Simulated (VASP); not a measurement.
**VASP 6.6.1 run: Mg2Sn**

INCAR

```
LREAL = .FALSE.
NSW = 0
LDAUTYPE = 2
LASPH = .TRUE.
LDAUL = 2 2 2
NELM = 84
LWAVE = .FALSE.
LDAU = .TRUE.
GGA = PE
ENCUT = 520
LCHARG = .FALSE.
NBANDS = 16
SIGMA = 0.02
ISIF = 2
EDIFF = 1E-7
IBRION = -1
ISMEAR = -1
PREC = Accurate
LDAUU = 4 4 4
```

KPOINTS

```
KPOINTS created by Atomic Simulation Environment
0
Gamma
6 6 6
0 0 0
```

POSCAR

```
Sn Mg
 1.0000000000000000
     0.0000000000000000    3.3799352820999999    3.2447378707999999
     3.3799352820999999    0.0000000000000000    3.2447378707999999
     3.3799352820999999    3.3799352820999999    0.0000000000000000
 Sn  Mg
   1   2
Cartesian
  0.0000000000000000  0.0000000000000000  0.0000000000000000
  1.6899676410499997  1.6899676410499997  1.6223689353999999
  5.0699029231499990  5.0699029231499990  4.8671068061999998
```

The recommended PBE PAW datasets give the neutral cell 18 valence electrons.

Command

```
mpirun -np 1 vasp_std
```

Problem. How does this run end, and what does it give?

Solution. It converged. Results: gap between bands v and c on the k mesh -0.66 eV (bands overlap: a metal); least direct gap on the k mesh 1.36 eV; pressure 3.1 GPa. Band v is the last that the valence electrons fill when counted band by band, and c is the next.

OSZICAR

```
N       E                     dE             d eps       ncg     rms          rms(c)
DAV:   1     0.946559083031E+02    0.94656E+02   -0.84819E+03   960   0.120E+03
DAV:   2     0.130217223277E+01   -0.93354E+02   -0.91160E+02  1024   0.305E+02
DAV:   3    -0.726122166289E+01   -0.85634E+01   -0.85294E+01  1208   0.800E+01
DAV:   4    -0.748042429426E+01   -0.21920E+00   -0.21918E+00  1232   0.136E+01
DAV:   5    -0.748719837291E+01   -0.67741E-02   -0.67739E-02  1352   0.220E+00    0.338E+00
DAV:   6    -0.724815931970E+01    0.23904E+00   -0.19645E-01  1192   0.181E+00    0.186E+00
DAV:   7    -0.718044567697E+01    0.67714E-01   -0.19931E-01  1144   0.285E+00    0.447E-01
DAV:   8    -0.718203406281E+01   -0.15884E-02   -0.15262E-02  1208   0.128E+00    0.193E-01
DAV:   9    -0.718225772644E+01   -0.22366E-03   -0.16086E-03  1240   0.387E-01    0.513E-02
DAV:  10    -0.718221614068E+01    0.41586E-04   -0.17824E-04  1152   0.691E-02    0.182E-02
DAV:  11    -0.718222594909E+01   -0.98084E-05   -0.66910E-05  1096   0.625E-02    0.136E-02
DAV:  12    -0.718222604367E+01   -0.94580E-07   -0.21237E-06  1312   0.159E-02    0.104E-02
DAV:  13    -0.718222601356E+01    0.30102E-07   -0.21323E-06  1168   0.136E-02    0.107E-03
DAV:  14    -0.718222608010E+01   -0.66531E-07   -0.10595E-07   872   0.211E-03
   1 F= -.71822261E+01 E0= -.71818978E+01  d E =-.656600E-03
```

These settings aren't sound, so the numbers aren't properties of the crystal.

The fault: wrong count of Hubbard values.

On sound settings PBE gives a gap of -0.48 eV on its mesh and a pressure of 2.9 GPa for the intended cell. This run's energy (σ→0) differs from it by 57 meV an atom.

Run time: the VASP run behind this (3 atoms in its input) took 34 s of wall time on one MPI rank of Intel Xeon Platinum 8488C. The host was shared with other jobs, which can slow a run.
